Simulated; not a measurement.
# LaSb: a single-point run

Wanted: a converged single-point run for LaSb, and a check of what comes out. The structure is shown as the input types it. The cell is built on a prototype (h-MgO type) and needn't be the phase found in nature.

Program: an electronic-structure code. Level of theory: density functional or hybrid calculation with the settings of its input, plane waves (as first typed). These are calculated values, not measurements.

3 further runs of the same task are left out: 1 for a known fault of the program, 2 that didn't finish.

**1. The structure to begin with**

The structure is hexagonal, space group P6_3/mmc (No. 194). The conventional cell has a = 5.555 Å, b = 5.555 Å, c = 6.501 Å, α = 90.00°, β = 90.00°, γ = 120.00°. La (site symmetry -6m2) is surrounded by 5 Sb at 3.21 to 3.25 Å. Sb (site symmetry -6m2) is surrounded by 5 La at 3.21 to 3.25 Å.

Structure file:

```
La Sb
1.0
     5.55499    0.00000    0.00000
    -2.77749    4.81076    0.00000
     0.00000    0.00000    6.50137
La Sb
2 2
Direct
  0.33333 0.66667 0.25000
  0.66667 0.33333 0.75000
  0.66667 0.33333 0.25000
  0.33333 0.66667 0.75000
```

**2. Input and run**

input.yaml

```yaml
crystal:
  lattice:
    - [5.554987635, 0.0, 0.0]
    - [-2.7774938175, 4.8107604096, 0.0]
    - [0.0, 0.0, 6.5013663283]
  atoms:
    - { symbol: La, position: [0.3333333333, 0.6666666667, 0.25] }
    - { symbol: La, position: [0.6666666667, 0.3333333333, 0.75] }
    - { symbol: Sb, position: [0.6666666667, 0.3333333333, 0.25] }
    - { symbol: Sb, position: [0.3333333333, 0.6666666667, 0.75] }
kpoints:
  mp_grid: { grid: [6, 6, 4] }
hamiltonian:
  xc: r2scan
scf:
  occupations: { method: fermi_dirac, width: 0.02 }
  n_extra_bands: 5
  max_iter: 83
output:
  forces: true
  stress: true
  eigenvalues: true
basis:
  ecutwfc: 80
```

Launch:

```
> dft run input.yaml --threads 4 --pin off --max-ram 3686MiB --backend cpu --events-out ev --progress --plain --runs-dir out
```

What happens when this is run?

The run converged and reported no error, with warnings (cutoff below recommended). It gives a pressure of -21 GPa, which is large.

The suspect setting: basis.ecutwfc is 80. The cutoff lies far under what these potentials need. The potentials' recommended cutoff is 500 eV.

Run again and compare: delete basis.ecutwfc (the default then holds).

Of two timed runs behind this (inputs of 4 atoms), the shorter took 2.5 s of wall time and the longer 14 s, on 4 threads (processor not recorded). Of these: r2SCAN single point, 14 s. The program was a development build.
